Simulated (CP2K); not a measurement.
# PBE/SZV on SnTe: a test of settings, part 2 of 2

Which settings matter? One reference run, then one change at a time; some changes are unwise on purpose.

CP2K 2026.2. The steps go on from the part before.

### 6 Change: XC_FUNCTIONAL = PADE

run.inp reads:

```
&GLOBAL
 PROJECT run
 RUN_TYPE ENERGY_FORCE
 PRINT_LEVEL LOW
&END GLOBAL
&FORCE_EVAL
 METHOD QS
 STRESS_TENSOR ANALYTICAL
 &DFT
  BASIS_SET_FILE_NAME BASIS_MOLOPT
  POTENTIAL_FILE_NAME GTH_POTENTIALS
  &QS
   EXTRAPOLATION USE_GUESS
  &END QS
  &MGRID
   CUTOFF 350
   REL_CUTOFF 50
  &END MGRID
  &XC
   &XC_FUNCTIONAL PADE
   &END XC_FUNCTIONAL
  &END XC
  &KPOINTS
   SCHEME MONKHORST-PACK 5 5 5
   SYMMETRY F
   FULL_GRID F
  &END KPOINTS
  &SCF
   ADDED_MOS 8
   EPS_SCF 1e-6
   MAX_SCF 80
   &DIAGONALIZATION
   &END DIAGONALIZATION
   &MIXING
    METHOD BROYDEN_MIXING
    ALPHA 0.3
   &END MIXING
   &SMEAR
    METHOD FERMI_DIRAC
    ELECTRONIC_TEMPERATURE [K] 232
   &END SMEAR
   &PRINT
    &ITERATION_INFO
    &END ITERATION_INFO
   &END PRINT
  &END SCF
  &PRINT
   &BAND_STRUCTURE
    FILE_NAME bands.bs
    ADDED_MOS 6
    &KPOINT_SET
     UNITS B_VECTOR
     SPECIAL_POINT 0.00000000 0.00000000 0.00000000
     NPOINTS 0
    &END KPOINT_SET
    &KPOINT_SET
     UNITS B_VECTOR
     SPECIAL_POINT 0.50000000 0.00000000 0.50000000
     NPOINTS 0
    &END KPOINT_SET
    &KPOINT_SET
     UNITS B_VECTOR
     SPECIAL_POINT 0.62500000 0.25000000 0.62500000
     NPOINTS 0
    &END KPOINT_SET
    &KPOINT_SET
     UNITS B_VECTOR
     SPECIAL_POINT 0.37500000 0.37500000 0.75000000
     NPOINTS 0
    &END KPOINT_SET
    &KPOINT_SET
     UNITS B_VECTOR
     SPECIAL_POINT 0.50000000 0.50000000 0.50000000
     NPOINTS 0
    &END KPOINT_SET
    &KPOINT_SET
     UNITS B_VECTOR
     SPECIAL_POINT 0.50000000 0.25000000 0.75000000
     NPOINTS 0
    &END KPOINT_SET
   &END BAND_STRUCTURE
  &END PRINT
 &END DFT
 &SUBSYS
  &CELL
   A 4.51039421 0.00000000 0.00000000
   B 2.25519711 3.90611597 0.00000000
   C 2.25519711 1.30203866 3.68272145
  &END CELL
  &COORD
   SCALED
   Sn -0.00000000 0.00000000 -0.00000000
   Te 0.50000000 0.50000000 0.50000000
  &END COORD
  &KIND Sn
   BASIS_SET SZV-MOLOPT-SR-GTH
   POTENTIAL GTH-PBE
  &END KIND
  &KIND Te
   BASIS_SET SZV-MOLOPT-SR-GTH
   POTENTIAL GTH-PBE
  &END KIND
 &END SUBSYS
 &PRINT
  &STRESS_TENSOR
  &END STRESS_TENSOR
  &FORCES
  &END FORCES
 &END PRINT
&END FORCE_EVAL
```

Run with:

```sh
> cp2k.psmp -i run.inp
```

Output (excerpt; [...] marks lines left out):

```text
[...]
 CP2K| version string:                                       CP2K version 2026.2
[...]
                             - Atoms:                                          2
[...]
                             - Spherical basis functions:                      8
[...]
 Number of electrons:                                                         10
[...]
     1 NoMix/Diag. 0.30E+00    0.1     0.33236052       -11.5262328575 -1.15E+01
[...]
     9 Broy./Diag. 0.30E+00    0.2     0.00000021       -11.5856439277 -2.86E-05
  *** SCF run converged in     9 steps ***
[...]
  Overlap energy of the core charge distribution:               0.00000000001234
  Self energy of the core charge distribution:                -25.12194509279122
  Core Hamiltonian energy:                                      5.54721499796175
  Hartree energy:                                              10.84299167823408
  Exchange-correlation energy:                                 -2.85390551110342
  Electronic entropic energy:                                  -0.00000000000303
  Fermi energy:                                                 0.20883265959664
  Total energy:                                               -11.58564392768950
  Total energy (extrapolated to T->0):                        -11.58564392768799
[...]
 ENERGY| Total FORCE_EVAL ( QS ) energy [hartree]            -11.585644249796097
 FORCES| Atomic forces [hartree/bohr]
 FORCES|   Atom     x               y               z               |f|
 FORCES|      1  9.37247522E-16  1.12991136E-15  1.04038766E-15   1.79931628E-15
 FORCES|      2 -4.94394860E-15  3.68336478E-15  3.42071831E-16   6.17469165E-15
 FORCES| Sum    -4.00670108E-15  4.81327614E-15  1.38245949E-15
 FORCES| Total atomic force                                       6.41346045E-15
 STRESS| Analytical stress tensor [bar]
 STRESS|                        x                   y                   z
 STRESS|      x        3.38299326425E+04   5.92142849793E-01   4.18708243961E-01
 STRESS|      y        5.92142849793E-01   3.38291423376E+04   3.00981181948E-01
 STRESS|      z        4.18708243961E-01   3.00981181948E-01   3.38282255239E+04
 STRESS| 1/3 Trace                                             3.38291001680E+04
 STRESS| Determinant                                           3.87142934344E+13
[...]
```

Run time: 2.3 s. Hardware: 2 threads of Arm Neoverse V2, shared host; peak memory 0.22 GiB.

Totals of another method or basis aren't compared here.

### 7 Change: ALPHA = 0.6

Changes to run.inp since step 6:

```diff
@@ -19,3 +19,3 @@
   &XC
-   &XC_FUNCTIONAL PADE
+   &XC_FUNCTIONAL PBE
    &END XC_FUNCTIONAL
@@ -35,3 +35,3 @@
     METHOD BROYDEN_MIXING
-    ALPHA 0.3
+    ALPHA 0.6
    &END MIXING
```

Run with:

```sh
> cp2k.psmp -i run.inp
```

Output (excerpt; [...] marks lines left out):

```text
[...]
 CP2K| version string:                                       CP2K version 2026.2
[...]
                             - Atoms:                                          2
[...]
                             - Spherical basis functions:                      8
[...]
 Number of electrons:                                                         10
[...]
     1 NoMix/Diag. 0.60E+00    0.2     0.34958935       -11.5602609260 -1.16E+01
[...]
     8 Broy./Diag. 0.60E+00    0.2     0.00000013       -11.6179877928 -2.89E-06
  *** SCF run converged in     8 steps ***
[...]
  Overlap energy of the core charge distribution:               0.00000000001234
  Self energy of the core charge distribution:                -25.12194509279122
  Core Hamiltonian energy:                                      5.55753425825728
  Hartree energy:                                              10.83508966257097
  Exchange-correlation energy:                                 -2.88866662083011
  Electronic entropic energy:                                  -0.00000000000134
  Fermi energy:                                                 0.20613999522706
  Total energy:                                               -11.61798779278208
  Total energy (extrapolated to T->0):                        -11.61798779278141
[...]
 ENERGY| Total FORCE_EVAL ( QS ) energy [hartree]            -11.617987923410867
 FORCES| Atomic forces [hartree/bohr]
 FORCES|   Atom     x               y               z               |f|
 FORCES|      1 -8.68092870E-16  1.17568730E-16 -9.49965197E-16   1.29222348E-15
 FORCES|      2 -3.89587562E-15  3.66784024E-15  5.59576019E-16   5.37996507E-15
 FORCES| Sum    -4.76396849E-15  3.78540897E-15 -3.90389178E-16
 FORCES| Total atomic force                                       6.09730436E-15
 STRESS| Analytical stress tensor [bar]
 STRESS|                        x                   y                   z
 STRESS|      x        4.97879125596E+04   7.30815910890E-01   5.16764902973E-01
 STRESS|      y        7.30815910890E-01   4.97869544379E+04   3.56483444162E-01
 STRESS|      z        5.16764902973E-01   3.56483444162E-01   4.97860004704E+04
 STRESS| 1/3 Trace                                             4.97869558226E+04
 STRESS| Determinant                                           1.23408967082E+14
[...]
```

It took 2.4 s on 2 threads of Arm Neoverse V2, shared host; peak memory 0.23 GiB.

Against the reference run the gap moves by 0.00 eV and the energy by 0.0 meV/atom.

### 8 Change: KPOINTS = 1x1x1

Changes to run.inp since step 7:

```diff
@@ -23,3 +23,3 @@
   &KPOINTS
-   SCHEME MONKHORST-PACK 5 5 5
+   SCHEME MONKHORST-PACK 1 1 1
    SYMMETRY F
@@ -35,3 +35,3 @@
     METHOD BROYDEN_MIXING
-    ALPHA 0.6
+    ALPHA 0.3
    &END MIXING
```

Run with:

```sh
> cp2k.psmp -i run.inp
```

Output (excerpt; [...] marks lines left out):

```text
[...]
 CP2K| version string:                                       CP2K version 2026.2
[...]
                             - Atoms:                                          2
[...]
                             - Spherical basis functions:                      8
[...]
 Number of electrons:                                                         10
[...]
     1 NoMix/Diag. 0.30E+00    0.1     2.30501726       -11.5602609260 -1.16E+01
[...]
     9 Broy./Diag. 0.30E+00    0.2     0.00000071       -11.4011648197  4.02E-05
  *** SCF run converged in     9 steps ***
[...]
  Overlap energy of the core charge distribution:               0.00000000001234
  Self energy of the core charge distribution:                -25.12194509279122
  Core Hamiltonian energy:                                      6.15765964142955
  Hartree energy:                                              10.56262308072942
  Exchange-correlation energy:                                 -2.99950244910292
  Electronic entropic energy:                                  -0.00000000000000
  Fermi energy:                                                 0.23683027902157
  Total energy:                                               -11.40116481972284
  Total energy (extrapolated to T->0):                        -11.40116481972284
[...]
 ENERGY| Total FORCE_EVAL ( QS ) energy [hartree]            -11.401171290017835
 FORCES| Atomic forces [hartree/bohr]
 FORCES|   Atom     x               y               z               |f|
 FORCES|      1 -8.04618352E-16 -5.43542990E-17 -1.35135448E-15   1.57369756E-15
 FORCES|      2 -4.88818650E-15  3.25981978E-15 -1.43512085E-15   6.04817031E-15
 FORCES| Sum    -5.69280485E-15  3.20546549E-15 -2.78647533E-15
 FORCES| Total atomic force                                       7.10263900E-15
 STRESS| Analytical stress tensor [bar]
 STRESS|                        x                   y                   z
 STRESS|      x        3.39807167501E+05   7.57948062815E-01   5.35950194055E-01
 STRESS|      y        7.57948062815E-01   3.39805978925E+05   7.80359052948E-01
 STRESS|      z        5.35950194055E-01   7.80359052948E-01   3.39806635424E+05
 STRESS| 1/3 Trace                                             3.39806593950E+05
 STRESS| Determinant                                           3.92369649280E+16
[...]
```

Run time: 2.1 s. Hardware: 2 threads of Arm Neoverse V2, shared host; peak memory 0.23 GiB.

Against the reference run the gap moves by -0.11 eV and the energy by +2949.9 meV/atom.

### 9 Results

This closing draws on all 2 parts.

| change | ends | gap (eV) | energy (meV/atom) | pressure (GPa) | time |
| --- | --- | --- | --- | --- | --- |
| none | converged | 0.11 | 0 | 5.0 | 2.6 s |
| CUTOFF = 120 | converged | 0.00 | 0.0 | 0.0 | 2.2 s |
| EPS_SCF = 1e-9 | converged | 0.00 | 0.0 | 0.0 | 3.2 s |
| KPOINTS = 3x3x3 | converged | +0.02 | -50.5 | +0.3 | 2.2 s |
| XC_FUNCTIONAL = PADE | converged | -0.10 | – | -1.6 | 2.3 s |
| ALPHA = 0.6 | converged | 0.00 | 0.0 | 0.0 | 2.4 s |
| KPOINTS = 1x1x1 | converged | -0.11 | +2949.9 | +29.0 | 2.1 s |

The first row holds values, the others changes from it. Keys are the program's: temperature in eV (tblite) or K (CP2K), cutoffs in Ry, CUTOFP in Å. Among the numerical settings, KPOINTS = 1x1x1 moves the energy most (+2949.9 meV/atom). The changed runs test settings; they are no properties of the crystal.
